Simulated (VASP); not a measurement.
Wanted: the native input for a VASP 6.6.1 run.

| Property | Result |
| --- | --- |
| Task | single point |
| Functional | PBE |
| Dispersion | D3(BJ) |
| Potentials or basis | VASP PAW PBE potentials, release 64 (Pd, S) |
| Cutoff | 520 eV |
| k mesh | 9 × 9 × 1 |
| Occupations | gaussian, width 0.05 eV |
| Spin | no spin polarisation |
| Dipole correction | yes |
| Further INCAR settings | ALGO = Normal; EDIFF = 1e-07; NBANDS = 18 |

The structure of PdS2 lies in POSCAR:

```
PdS2
1.0
    3.5116056097      0.0000000000      0.0000000000
   -1.7558028048      3.0411396661      0.0000000000
    0.0000000000      0.0000000000     18.0156189120
Pd S
1 2
Direct
    0.0000000000      0.0000000000      0.2918472844
    0.3333333333      0.6666666667      0.3616650055
    0.6666666667      0.3333333333      0.2220295633
```

The cell was built by a generator and needn't be a form met in nature.

The cell isn't the ideal one: the clean substrate in the cell of the map.

The input as run:

INCAR

```
SYSTEM = PdS2
PREC = Accurate ; ENCUT = 520
EDIFF = 1E-7 ; ISMEAR = 0
SIGMA = 0.05 ; LREAL = .FALSE.
LASPH = .TRUE. ; NELM = 60
ALGO = Normal ; ISIF = 2
LWAVE = .FALSE. ; LCHARG = .FALSE.
LDIPOL = .TRUE. ; IDIPOL = 3
DIPOL = 0.5 0.5 0.292 ; GGA = PE
IVDW = 12 ; NBANDS = 18
```

KPOINTS

```
Automatic mesh
0
G
  9 9 1
  0 0 0
```

Potentials or basis: VASP PAW PBE potentials, release 64 (Pd, S).

Run with:

```console
$ cat potpaw_PBE.64/Pd/POTCAR potpaw_PBE.64/S/POTCAR > POTCAR
$ mpirun -np 1 vasp_std > vasp.out
```

Results of the run:

```yaml
Largest_force: 0.028 eV/Å
Band_gap_on_the_k_mesh: 1.21 eV, indirect (least direct gap 1.45 eV)
Dispersion_energy_per_atom: -0.263 eV
```

Run time: 75 s on 1 thread of Intel(R) Xeon(R) Platinum 8488C (Sapphire Rapids), with other jobs on the host, peak memory 0.33 GiB.
